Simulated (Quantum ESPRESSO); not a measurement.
# AlN (F-43m): zone-centre phonons, part 3 of 4

Which modes does AlN (F-43m) have at the zone centre?

Quantum ESPRESSO 7.5; DFT LDA, scalar-relativistic, plane waves, GBRV ultrasoft pseudopotentials.

So far. Step 6 (Zone-centre analysis): The rule moves no optical mode by more than 0.1 cm⁻¹. Step 7 (Modes along a direction of q (1 0 0)): The field moves one mode, from 668 to 902 cm⁻¹; the others stay.

**9. Zone-centre response, volume × 0.94**

It starts from a fresh copy of the ground state of step 8.

Input file ph.in:

```
phonons
&INPUTPH
  prefix = 'x'
  outdir = './tmp'
  fildyn = 's.dyn'
  tr2_ph = 1.0d-18
  epsil  = .true.
/
0.000000000000 0.000000000000 0.000000000000
```

The run is started by

```
OMP_NUM_THREADS=1 mpirun -n 4 ph.x -nk 4 -in ph.in > ph.out
```

Output:

```text
[banners, grids, parts of the stress and lines that vanish by symmetry left out]
[banner, memory and clock lines left out]
Program PHONON v.7.5

     ./tmp/x.save/

     IMPORTANT: XC functional enforced from input :
     Exchange-correlation= PZ
                           (   1   1   0   0   0   0   0)
     Any further DFT definition will be discarded
     Please, verify this is what you really want

     G-vector sticks info

     Reading collected, re-writing distributed wavefunctions in ./tmp/

     Number and degeneracy of irreps per q-point
       N         xq(1)         xq(2)         xq(3)   N irreps
       1   0.000000000   0.000000000   0.000000000       2
        3   3

     Calculation of q =    0.0000000   0.0000000   0.0000000

     phonons

     bravais-lattice index     =            2
     lattice parameter (alat)  =       8.0498  a.u.
     unit-cell volume          =     130.4069 (a.u.)^3
     number of atoms/cell      =            2
     number of atomic types    =            2
     kinetic-energy cut-off    =      55.0000  Ry
     charge density cut-off    =     440.0000  Ry
     convergence threshold     =      1.0E-18
     beta                      =       0.7000
     number of iterations used =            4
     Exchange-correlation= PZ
                           (   1   1   0   0   0   0   0)

     celldm(1)=    8.04983  celldm(2)=    0.00000  celldm(3)=    0.00000
     celldm(4)=    0.00000  celldm(5)=    0.00000  celldm(6)=    0.00000

     crystal axes: (cart. coord. in units of alat)
               a(1) = ( -0.5000  0.0000  0.5000 )
               a(2) = (  0.0000  0.5000  0.5000 )
               a(3) = ( -0.5000  0.5000  0.0000 )

     reciprocal axes: (cart. coord. in units 2 pi/alat)
               b(1) = ( -1.0000 -1.0000  1.0000 )
               b(2) = (  1.0000  1.0000  1.0000 )
               b(3) = ( -1.0000  1.0000 -1.0000 )

     Atoms inside the unit cell:

     Cartesian axes

     site n.  atom      mass           positions (alat units)
        1  Al     26.9815   tau(    1) = (    0.00000    0.00000    0.00000  )
        2  N      14.0070   tau(    2) = (   -0.75000    0.75000    0.75000  )

     Computing dynamical matrix for
                    q = (   0.0000000   0.0000000   0.0000000 )

     25 Sym.Ops. (with q -> -q+G )

     G cutoff =  722.2153  (  20179 G-vectors)     FFT grid: ( 40, 40, 40)
     G cutoff =  361.1077  (   7239 G-vectors)  smooth grid: ( 27, 27, 27)
     number of k points=    29
                       cart. coord. in units 2pi/alat
        k(    1) = (   0.0000000   0.0000000   0.0000000), wk =   0.0039062
        k(    2) = (  -0.1250000   0.1250000  -0.1250000), wk =   0.0312500
        k(    3) = (  -0.2500000   0.2500000  -0.2500000), wk =   0.0312500
        [... further k-points left out ...]

     PseudoPot. # 1 for Al read from file:
     ./pseudo/Al.upf
     Pseudo is Ultrasoft + core correction, Zval =  3.0
     Using radial grid of  893 points,  3 beta functions with:
                l(1) =   0
                l(2) =   1
                l(3) =   2
     Q(r) pseudized with  8 coefficients,  rinner =    0.900   0.900   0.900
                                                       0.900   0.900

     PseudoPot. # 2 for N  read from file:
     ./pseudo/N.upf
     Pseudo is Ultrasoft + core correction, Zval =  5.0
     Using radial grid of  729 points,  4 beta functions with:
                l(1) =   0
                l(2) =   0
                l(3) =   1
                l(4) =   1
     Q(r) pseudized with  8 coefficients,  rinner =    0.900   0.900   0.900

     Mode symmetry, T_d (-43m)  point group:

     Electric field:
     Dielectric constant
     Born effective charges as d Force / d E

     Atomic displacements:
     There are    2 irreducible representations

     Representation     1      3 modes -  To be done

     Representation     2      3 modes -  To be done

     Alpha used in Ewald sum =   2.8000

     Electric Fields Calculation

      iter #   1   av.it.:   5.2
      thresh= 1.000E-02 alpha_mix =  0.700 |ddv_scf|^2 =  1.848E-08

      iter #   2   av.it.:   9.6
      thresh= 1.359E-05 alpha_mix =  0.700 |ddv_scf|^2 =  1.477E-10

      iter #   3   av.it.:   9.7
      thresh= 1.215E-06 alpha_mix =  0.700 |ddv_scf|^2 =  9.922E-12

      iter #   4   av.it.:   9.8
      thresh= 3.150E-07 alpha_mix =  0.700 |ddv_scf|^2 =  7.449E-14

      iter #   5   av.it.:   9.2
      thresh= 2.729E-08 alpha_mix =  0.700 |ddv_scf|^2 =  1.565E-16

      iter #   6   av.it.:   9.7
      thresh= 1.251E-09 alpha_mix =  0.700 |ddv_scf|^2 =  7.124E-19

     End of electric fields calculation

          Dielectric constant in cartesian axis

          (       4.479633384      -0.000000000      -0.000000000 )
          (      -0.000000000       4.479633384       0.000000000 )
          (      -0.000000000       0.000000000       4.479633384 )

          Effective charges (d Force / dE) in cartesian axis without acoustic sum rule applied (asr)

           atom    1  Al    Mean Z*:        2.53573
      Ex  (        2.53573        0.00000        0.00000 )
      Ey  (        0.00000        2.53573       -0.00000 )
      Ez  (        0.00000       -0.00000        2.53573 )
           atom    2  N     Mean Z*:       -2.54044
      Ex  (       -2.54044       -0.00000       -0.00000 )
      Ey  (       -0.00000       -2.54044       -0.00000 )
      Ez  (       -0.00000       -0.00000       -2.54044 )

          Effective charges Sum: Mean:       -0.00471
             -0.00471       -0.00000       -0.00000
             -0.00000       -0.00471       -0.00000
             -0.00000       -0.00000       -0.00471

          Effective charges (d Force / dE) in cartesian axis with asr applied:
           atom    1  Al    Mean Z*:        2.53808
      E*x (        2.53808        0.00000        0.00000 )
      E*y (        0.00000        2.53808        0.00000 )
      E*z (        0.00000        0.00000        2.53808 )
           atom    2  N     Mean Z*:       -2.53808
      E*x (       -2.53808       -0.00000       -0.00000 )
      E*y (       -0.00000       -2.53808       -0.00000 )
      E*z (       -0.00000       -0.00000       -2.53808 )

     Representation #   1 modes #   1   2   3

     Self-consistent Calculation

      iter #   1   av.it.:   5.9
      thresh= 1.000E-02 alpha_mix =  0.700 |ddv_scf|^2 =  4.374E-07

      iter #   2   av.it.:   9.9
      thresh= 6.614E-05 alpha_mix =  0.700 |ddv_scf|^2 =  2.823E-09

      iter #   3   av.it.:   9.9
      thresh= 5.314E-06 alpha_mix =  0.700 |ddv_scf|^2 =  8.118E-12

      iter #   4   av.it.:  10.1
      thresh= 2.849E-07 alpha_mix =  0.700 |ddv_scf|^2 =  4.836E-14

      iter #   5   av.it.:   9.5
      thresh= 2.199E-08 alpha_mix =  0.700 |ddv_scf|^2 =  3.108E-16

      iter #   6   av.it.:   9.8
      thresh= 1.763E-09 alpha_mix =  0.700 |ddv_scf|^2 =  5.191E-18

      iter #   7   av.it.:   9.7
      thresh= 2.278E-10 alpha_mix =  0.700 |ddv_scf|^2 =  2.559E-20

     End of self-consistent calculation

     Convergence has been achieved

     Representation #   2 modes #   4   5   6

     Self-consistent Calculation

      iter #   1   av.it.:   4.8
      thresh= 1.000E-02 alpha_mix =  0.700 |ddv_scf|^2 =  1.446E-08

      iter #   2   av.it.:   9.6
      thresh= 1.202E-05 alpha_mix =  0.700 |ddv_scf|^2 =  1.039E-09

      iter #   3   av.it.:   9.5
      thresh= 3.224E-06 alpha_mix =  0.700 |ddv_scf|^2 =  2.067E-12

      iter #   4   av.it.:   9.7
      thresh= 1.438E-07 alpha_mix =  0.700 |ddv_scf|^2 =  6.785E-14

      iter #   5   av.it.:  10.1
      thresh= 2.605E-08 alpha_mix =  0.700 |ddv_scf|^2 =  3.545E-16

      iter #   6   av.it.:  10.0
      thresh= 1.883E-09 alpha_mix =  0.700 |ddv_scf|^2 =  3.796E-18

      iter #   7   av.it.:  10.0
      thresh= 1.948E-10 alpha_mix =  0.700 |ddv_scf|^2 =  1.246E-19

     End of self-consistent calculation

     Convergence has been achieved

     Number of q in the star =    1
     List of q in the star:
          1   0.000000000   0.000000000   0.000000000

          Dielectric constant in cartesian axis

          (       4.479633384      -0.000000000      -0.000000000 )
          (      -0.000000000       4.479633384       0.000000000 )
          (      -0.000000000       0.000000000       4.479633384 )

          Effective charges (d Force / dE) in cartesian axis without acoustic sum rule applied (asr)

           atom    1  Al    Mean Z*:        2.53573
      Ex  (        2.53573        0.00000        0.00000 )
      Ey  (        0.00000        2.53573       -0.00000 )
      Ez  (        0.00000       -0.00000        2.53573 )
           atom    2  N     Mean Z*:       -2.54044
      Ex  (       -2.54044       -0.00000       -0.00000 )
      Ey  (       -0.00000       -2.54044       -0.00000 )
      Ez  (       -0.00000       -0.00000       -2.54044 )

          Effective charges Sum: Mean:       -0.00471
             -0.00471       -0.00000       -0.00000
             -0.00000       -0.00471       -0.00000
             -0.00000       -0.00000       -0.00471

          Effective charges (d Force / dE) in cartesian axis with asr applied:
           atom    1  Al    Mean Z*:        2.53808
      E*x (        2.53808        0.00000        0.00000 )
      E*y (        0.00000        2.53808        0.00000 )
      E*z (        0.00000        0.00000        2.53808 )
           atom    2  N     Mean Z*:       -2.53808
      E*x (       -2.53808       -0.00000       -0.00000 )
      E*y (       -0.00000       -2.53808       -0.00000 )
      E*z (       -0.00000       -0.00000       -2.53808 )

     Diagonalizing the dynamical matrix

     q = (    0.000000000   0.000000000   0.000000000 )

 **************************************************************************
     freq (    1) =      -0.260427 [THz] =      -8.686893 [cm-1]
     freq (    2) =      -0.260427 [THz] =      -8.686893 [cm-1]
     freq (    3) =      -0.260427 [THz] =      -8.686893 [cm-1]
     freq (    4) =      21.859023 [THz] =     729.138513 [cm-1]
     freq (    5) =      21.859023 [THz] =     729.138513 [cm-1]
     freq (    6) =      21.859023 [THz] =     729.138513 [cm-1]
 **************************************************************************

     Mode symmetry, T_d (-43m)  point group:

     freq (   1-   3) =         -8.7  [cm-1]   --> T_2  G_15 P_4   I+R
     freq (   4-   6) =        729.1  [cm-1]   --> T_2  G_15 P_4   I+R
```

The job ended after 14 s (4 MPI ranks of Intel Xeon at 2.60GHz (Ice Lake), shared host; 55 s of CPU time).

Read from the output:

```
miss of the charge sum rule                                       : 0.004710 e
largest acoustic frequency at the zone centre before the sum rule : -8.69 cm⁻¹
highest optical zone-centre mode (no LO-TO term)                  : 729.1 cm⁻¹
lowest optical zone-centre mode                                   : 729.1 cm⁻¹
mean high-frequency dielectric constant                           : 4.480
largest Born charge in size (third of the trace)                  : 2.540 e
```

Born charge (rows field, columns displacement), before the sum rule (e), principal values of the symmetric part by kind of site:

```csv
atom,atoms with these values,low,middle,high,mean
Al1,1,2.54,2.54,2.54,2.54
N2,1,-2.54,-2.54,-2.54,-2.54
```

In full for Al1:

```
2.54 0.00 0.00
0.00 2.54 0.00
0.00 0.00 2.54
```

High-frequency dielectric tensor:

```
4.48 0.00 0.00
0.00 4.48 0.00
0.00 0.00 4.48
```

The highest optical mode without the LO-TO term lies at 729.1 cm⁻¹.

**10. Ground state, volume × 0.97**

Input file scf.in:

```
&CONTROL
  calculation = 'scf'
  prefix      = 'x'
  outdir      = './tmp'
  pseudo_dir  = './pseudo'
  tprnfor     = .true.
  tstress     = .true.
/
&SYSTEM
  ibrav       = 2
  celldm(1)   = 8.13457448
  nat         = 2
  ntyp        = 2
  ecutwfc     = 55.0
  ecutrho     = 440.0
  occupations = 'fixed'
  nbnd        = 6
/
&ELECTRONS
  conv_thr         = 1.0d-12
  mixing_beta      = 0.7
  electron_maxstep = 100
/
ATOMIC_SPECIES
 Al     26.9815  Al.upf
 N      14.0070  N.upf
ATOMIC_POSITIONS crystal
 Al     0.000000000   0.000000000   0.000000000
 N      0.750000000   0.750000000   0.750000000
K_POINTS automatic
 8 8 8 0 0 0
```

The run is started by

```
OMP_NUM_THREADS=1 mpirun -n 4 pw.x -nk 4 -in scf.in > scf.out
```

Output:

```text
[banners, grids, parts of the stress and lines that vanish by symmetry left out]
[banner, memory and clock lines left out]
Program PWSCF v.7.5

[...]
kinetic-energy cutoff     =      55.0000  Ry
     charge density cutoff     =     440.0000  Ry
     scf convergence threshold =      1.0E-12
[...]
Exchange-correlation= SLA  PZ   NOGX NOGC
                           (   1   1   0   0   0   0   0)
[...]
24 Sym. Ops. (no inversion) found
[...]
number of k points=    29
[...]
End of self-consistent calculation
[...]
highest occupied, lowest unoccupied level (ev):     7.1355   10.3727
!    total energy              =     -27.01944515 Ry
[...]
convergence has been achieved in  17 iterations
[...]
atom    1 type  1   force =     0.00000000    0.00000000   -0.00000000
     atom    2 type  2   force =     0.00000000    0.00000000    0.00000000
     Total force =     0.000000     Total SCF correction =     0.000000
[...]
total   stress  (Ry/bohr**3)                   (kbar)     P=       66.95
[...]
XML data file, charge density, pseudopotentials, collected wavefunctions
```

The job ended after 2.9 s (4 MPI ranks; 11 s of CPU time).

This step gave:

```
volume per atom   : 9.971 Å³
pressure          : 6.695 GPa
gap on the k-mesh : 3.237 eV
```

**11. Zone-centre response, volume × 0.97**

It starts from a fresh copy of the ground state of step 10.

ph.in is that of step 9.

The run is started by

```
OMP_NUM_THREADS=1 mpirun -n 4 ph.x -nk 4 -in ph.in > ph.out
```

Output:

```text
[banners, grids, parts of the stress and lines that vanish by symmetry left out]
[banner, memory and clock lines left out]
Program PHONON v.7.5

[...]
Exchange-correlation= PZ
                           (   1   1   0   0   0   0   0)
[...]
kinetic-energy cut-off    =      55.0000  Ry
     charge density cut-off    =     440.0000  Ry
     convergence threshold     =      1.0E-18
[...]
Exchange-correlation= PZ
                           (   1   1   0   0   0   0   0)
[...]
q = (   0.0000000   0.0000000   0.0000000 )
     25 Sym.Ops. (with q -> -q+G )
     G cutoff =  737.5010  (  20875 G-vectors)     FFT grid: ( 40, 40, 40)
     G cutoff =  368.7505  (   7391 G-vectors)  smooth grid: ( 27, 27, 27)
     number of k points=    29
[...]
Mode symmetry, T_d (-43m)  point group:
[...]
Dielectric constant
[...]
End of electric fields calculation
          Dielectric constant in cartesian axis
[...]
Ey  (        0.00000        2.53945       -0.00000 )
      Ez  (        0.00000        0.00000        2.53945 )
           atom    2  N     Mean Z*:       -2.54418
      Ex  (       -2.54418       -0.00000        0.00000 )
      Ey  (        0.00000       -2.54418        0.00000 )
      Ez  (        0.00000        0.00000       -2.54418 )
          Effective charges Sum: Mean:       -0.00473
[...]
Effective charges (d Force / dE) in cartesian axis with asr applied:
           atom    1  Al    Mean Z*:        2.54182
[...]
atom    2  N     Mean Z*:       -2.54182
[...]
q = (    0.000000000   0.000000000   0.000000000 )
[...]
freq (    1) =      -0.256791 [THz] =      -8.565610 [cm-1]
     freq (    2) =      -0.256791 [THz] =      -8.565610 [cm-1]
     freq (    3) =      -0.256791 [THz] =      -8.565610 [cm-1]
     freq (    4) =      20.907052 [THz] =     697.384183 [cm-1]
     freq (    5) =      20.907052 [THz] =     697.384183 [cm-1]
     freq (    6) =      20.907052 [THz] =     697.384183 [cm-1]
[...]
Mode symmetry, T_d (-43m)  point group:
     freq (   1-   3) =         -8.6  [cm-1]   --> T_2  G_15 P_4   I+R
     freq (   4-   6) =        697.4  [cm-1]   --> T_2  G_15 P_4   I+R
```

The job ended after 15 s (4 MPI ranks).

Numbers from this step:

```yaml
miss_of_the_charge_sum_rule: 0.004730 e
largest_acoustic_frequency_at_the_zone_centre_before_the_sum_rule: -8.57 cm⁻¹
highest_optical_zone_centre_mode_no_lo_to_term: 697.4 cm⁻¹
lowest_optical_zone_centre_mode: 697.4 cm⁻¹
mean_high_frequency_dielectric_constant: 4.524
largest_born_charge_in_size_third_of_the_trace: 2.544 e
```

Born charge (rows field, columns displacement), before the sum rule (e), principal values of the symmetric part by kind of site:

```
atom  atoms with these values    low  middle   high   mean
 Al1                        1   2.54    2.54   2.54   2.54
  N2                        1  -2.54   -2.54  -2.54  -2.54
```

In full for Al1:

```
2.54 0.00 0.00
0.00 2.54 0.00
0.00 0.00 2.54
```

The highest optical mode without the LO-TO term lies at 697.4 cm⁻¹, -31.8 from the run before.

**12. Ground state, volume × 1.03**

scf.in: that of step 10 with these lines changed.

```diff
@@ -10,3 +10,3 @@
   ibrav       = 2
-  celldm(1)   = 8.13457448
+  celldm(1)   = 8.29895361
   nat         = 2
```

The run is started by

```
OMP_NUM_THREADS=1 mpirun -n 4 pw.x -nk 4 -in scf.in > scf.out
```

Output:

```text
[banners, grids, parts of the stress and lines that vanish by symmetry left out]
[banner, memory and clock lines left out]
Program PWSCF v.7.5

[...]
kinetic-energy cutoff     =      55.0000  Ry
     charge density cutoff     =     440.0000  Ry
     scf convergence threshold =      1.0E-12
[...]
Exchange-correlation= SLA  PZ   NOGX NOGC
                           (   1   1   0   0   0   0   0)
[...]
24 Sym. Ops. (no inversion) found
[...]
number of k points=    29
[...]
End of self-consistent calculation
[...]
highest occupied, lowest unoccupied level (ev):     6.5019    9.7145
!    total energy              =     -27.01955082 Ry
[...]
convergence has been achieved in  18 iterations
[...]
atom    1 type  1   force =     0.00000000    0.00000000   -0.00000000
     atom    2 type  2   force =     0.00000000    0.00000000    0.00000000
     Total force =     0.000000     Total SCF correction =     0.000000
[...]
total   stress  (Ry/bohr**3)                   (kbar)     P=      -60.02
[...]
XML data file, charge density, pseudopotentials, collected wavefunctions
```

It took 3.2 s on 4 MPI ranks; 12 s of CPU time.

Numbers from this step:

```
volume per atom   : 10.59 Å³
pressure          : -6.002 GPa
gap on the k-mesh : 3.213 eV
```

**13. Linear response at Γ, volume × 1.03**

It starts from a fresh copy of the ground state of step 12.

ph.in is that of step 11.

The run is started by

```
OMP_NUM_THREADS=1 mpirun -n 4 ph.x -nk 4 -in ph.in > ph.out
```

Output:

```text
[banners, grids, parts of the stress and lines that vanish by symmetry left out]
[banner, memory and clock lines left out]
Program PHONON v.7.5

[...]
Exchange-correlation= PZ
                           (   1   1   0   0   0   0   0)
[...]
kinetic-energy cut-off    =      55.0000  Ry
     charge density cut-off    =     440.0000  Ry
     convergence threshold     =      1.0E-18
[...]
Exchange-correlation= PZ
                           (   1   1   0   0   0   0   0)
[...]
q = (   0.0000000   0.0000000   0.0000000 )
     25 Sym.Ops. (with q -> -q+G )
     G cutoff =  767.6082  (  22219 G-vectors)     FFT grid: ( 40, 40, 40)
     G cutoff =  383.8041  (   7799 G-vectors)  smooth grid: ( 27, 27, 27)
     number of k points=    29
[...]
Mode symmetry, T_d (-43m)  point group:
[...]
Dielectric constant
[...]
End of electric fields calculation
          Dielectric constant in cartesian axis
[...]
Ey  (        0.00000        2.54691        0.00000 )
      Ez  (        0.00000        0.00000        2.54691 )
           atom    2  N     Mean Z*:       -2.55187
      Ex  (       -2.55187       -0.00000        0.00000 )
      Ey  (        0.00000       -2.55187        0.00000 )
      Ez  (       -0.00000        0.00000       -2.55187 )
          Effective charges Sum: Mean:       -0.00496
[...]
Effective charges (d Force / dE) in cartesian axis with asr applied:
           atom    1  Al    Mean Z*:        2.54939
[...]
atom    2  N     Mean Z*:       -2.54939
[...]
q = (    0.000000000   0.000000000   0.000000000 )
[...]
freq (    1) =      -0.294022 [THz] =      -9.807528 [cm-1]
     freq (    2) =      -0.294022 [THz] =      -9.807528 [cm-1]
     freq (    3) =      -0.294022 [THz] =      -9.807528 [cm-1]
     freq (    4) =      19.159440 [THz] =     639.090128 [cm-1]
     freq (    5) =      19.159440 [THz] =     639.090128 [cm-1]
     freq (    6) =      19.159440 [THz] =     639.090128 [cm-1]
[...]
Mode symmetry, T_d (-43m)  point group:
     freq (   1-   3) =         -9.8  [cm-1]   --> T_2  G_15 P_4   I+R
     freq (   4-   6) =        639.1  [cm-1]   --> T_2  G_15 P_4   I+R
```

The job ended after 15 s (4 MPI ranks).

This step gave:

```yaml
miss_of_the_charge_sum_rule: 0.004960 e
largest_acoustic_frequency_at_the_zone_centre_before_the_sum_rule: -9.81 cm⁻¹
highest_optical_zone_centre_mode_no_lo_to_term: 639.1 cm⁻¹
lowest_optical_zone_centre_mode: 639.1 cm⁻¹
mean_high_frequency_dielectric_constant: 4.628
largest_born_charge_in_size_third_of_the_trace: 2.552 e
```

Born charge (rows field, columns displacement), before the sum rule (e), principal values of the symmetric part by kind of site:

```
atom  atoms with these values    low  middle   high   mean
 Al1                        1   2.55    2.55   2.55   2.55
  N2                        1  -2.55   -2.55  -2.55  -2.55
```

In full for Al1:

```
2.55 0.00 0.00
0.00 2.55 0.00
0.00 0.00 2.55
```

The highest optical mode without the LO-TO term lies at 639.1 cm⁻¹, -58.3 from the run before.

[end of part 3 of 4]

[Host names and launcher messages were left out of these logs when they were recorded.]

[Logs are printed without paths, hosts, clocks, repeated set-up lines and the standing remarks that a program may print on its own settings, such as how far it seeks lower states.]

[Hosts, paths, dates, database ids (printed as entryN), source tags and the programs' standing remarks are cut or masked in the printed files.]
